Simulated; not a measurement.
# Polymorphs of CdHg2S3

Method: DFT PBE, scalar-relativistic, plane waves, PAW. Settings: cutoff 420 eV, Γ-centred meshes spaced at most about 0.3 Å⁻¹, and about 0.25 Å⁻¹ or finer for metals (2π included), Gaussian smearing. No spin polarisation.

Energies over the elements count from the elements' standard structures at the same level, with no fitted energy shifts. The references include crystalline Hg.

These are static total energies at zero pressure. Only the structures computed here compete, so a lower one can exist. For metals, differences of a few meV/atom aren't resolved. Spin–orbit coupling, which can matter for Hg, is left out. Kohn–Sham gaps at this level usually fall short of measured ones. The missing spin–orbit coupling can work the other way here. The reference form of S is held partly by dispersion forces, which this level lacks.

Invented guesses were relaxed alike, and ends that match in structure were merged. ΔE counts from the first row. Coordination counts S atoms around Cd and Hg (those within 1.25 times the shortest such distance or 1.15 times the sum of covalent radii, 1.27 where that leaves under three). The ends were matched against large subsets of the Crystallography Open Database and the Materials Project, so a missing match doesn't prove that a structure is unreported.

| # | reached from | type and space group | atoms | Å³/atom | coordination | ΔE (meV/atom) | gap on mesh (eV) | in databases |
| --- | --- | --- | --- | --- | --- | --- | --- | --- |
| 1 | Cd and Hg ordered on zinc blende sites | P3m1 (No. 156) | 6 | 26.6 | Cd 4, Hg 4 | 0 | 0.00 | no match |
| 2 | Cd and Hg ordered on zinc blende sites | I-4m2 (No. 119) | 6 | 26.6 | Cd 4, Hg 4 | 0 | 0.00 | no match |
| 3 | Cd and Hg ordered on wurtzite sites | P6_3mc (No. 186) | 12 | 26.6 | Cd 4, Hg 4 | 2 | 0.00 | no match |
| 4 | Cd/Hg ordered on a cell of HgS | C2 (No. 5) | 6 | 26.4 | Cd 4, Hg 2 | 26 | 1.44 | no match |

The first two are tied within the noise. The first: Space group P3m1 (No. 156), trigonal, a = 4.224 Å, c = 10.327 Å. Cd is surrounded by 4 S at 2.57 Å; around Hg on its first site lie 4 S at 2.59 Å; Hg on its second site has 4 S at 2.59–2.60 Å; S on its first site is surrounded by 4 Hg at 2.59 Å; around S on its second site lie 3 Cd at 2.57 Å and 1 Hg at 2.60 Å; 1 more site not described. Its energy over the elements is −0.32 eV/atom. A negative formation energy is needed for stability but isn't enough: competing phases decide. An observed structure of this formula, if there is one, may be missing.

Space group P3m1 (No. 156). a = 4.224 Å, b = 4.224 Å, c = 10.327 Å, α = 90.00°, β = 90.00°, γ = 120.00°
```tsv
atom	site	symmetry	x	y	z
Cd	1b	3m.	0.3333	0.6667	0.3344
Hg	1a	3m.	0.0000	0.0000	0.0010
Hg	1c	3m.	0.6667	0.3333	0.6653
S	1a	3m.	0.0000	0.0000	0.7501
S	1c	3m.	0.6667	0.3333	0.4139
S	1b	3m.	0.3333	0.6667	0.0853
```

The second: Space group I-4m2 (No. 119), tetragonal, a = 4.224 Å, c = 17.882 Å. Cd is surrounded by 4 S at 2.57 Å; around Hg lie 4 S at 2.59 Å; S on a site of symmetry 2mm has 2 Cd at 2.57 Å and 2 Hg at 2.59 Å; around S on a site of symmetry -4m2 lie 4 Hg at 2.59 Å. Counting S atoms around Cd and Hg, the first and the second both have Cd 4, Hg 4. Cells relaxed within their symmetry can be saddle points.
